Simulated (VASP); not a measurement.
# From VASP inputs to the unnamed code: CdO (zincblende)

INCAR

```
LWAVE = .FALSE.
PREC = Accurate
GGA = PS
LREAL = .FALSE.
NELM = 120
IBRION = 2
ISIF = 3
NSW = 40
EDIFFG = -5E-3
LCHARG = .FALSE.
SIGMA = 0.02
LASPH = .TRUE.
ENCUT = 600
ISMEAR = -1
NBANDS = 16
EDIFF = 1E-7
```

KPOINTS

```
KPOINTS created by Atomic Simulation Environment
0
Gamma
8 8 8
0 0 0
```

POSCAR

```
Cd O
 1.0000000000000000
     0.0000000000000000    2.5669206897736205    2.5669206897736205
     2.5669206897736205    0.0000000000000000    2.5669206897736205
     2.5669206897736205    2.5669206897736205    0.0000000000000000
 Cd  O
   1   1
Cartesian
  0.0000000000000000  0.0000000000000000 -0.0000000000000000
  1.2834603448868100  1.2834603448868100  1.2834603448868100
```

VASP ran with the recommended PBE PAW datasets (18 valence electrons in the cell).

**Question.** Write an unnamed-code input for this cell and level of theory.

**Answer.** 

```yaml
crystal:
  lattice:
    - [0.0, 2.5669206898, 2.5669206898]
    - [2.5669206898, 0.0, 2.5669206898]
    - [2.5669206898, 2.5669206898, 0.0]
  atoms:
    - { symbol: Cd, position: [0.0, 0.0, 0.0] }
    - { symbol: O, position: [0.25, 0.25, 0.25] }
kpoints:
  mp_grid: { grid: [8, 8, 8] }
hamiltonian:
  xc: pbesol
scf:
  occupations: { method: fermi_dirac, width: 0.02 }
relax:
  f_tol: 0.005
  cell: {}
```

Other inputs would serve too.

|  | VASP | unnamed code |
| --- | --- | --- |
| relaxed cell vector lengths | 3.585, 3.585, 3.585 Å | 3.572, 3.572, 3.572 Å |
| relaxed cell volume | 32.59 Å³ | 32.23 Å³ |

The two codes use different PAW datasets and cutoffs. VASP's cell holds 18 valence electrons and the unnamed code's 26.

Run time: the PBEsol relaxation behind this (2 atoms in its input) took 22 s on one MPI rank of Intel Xeon Platinum 8488C. Launch command: `mpirun -np 1 vasp_std`. The host was shared with other jobs.
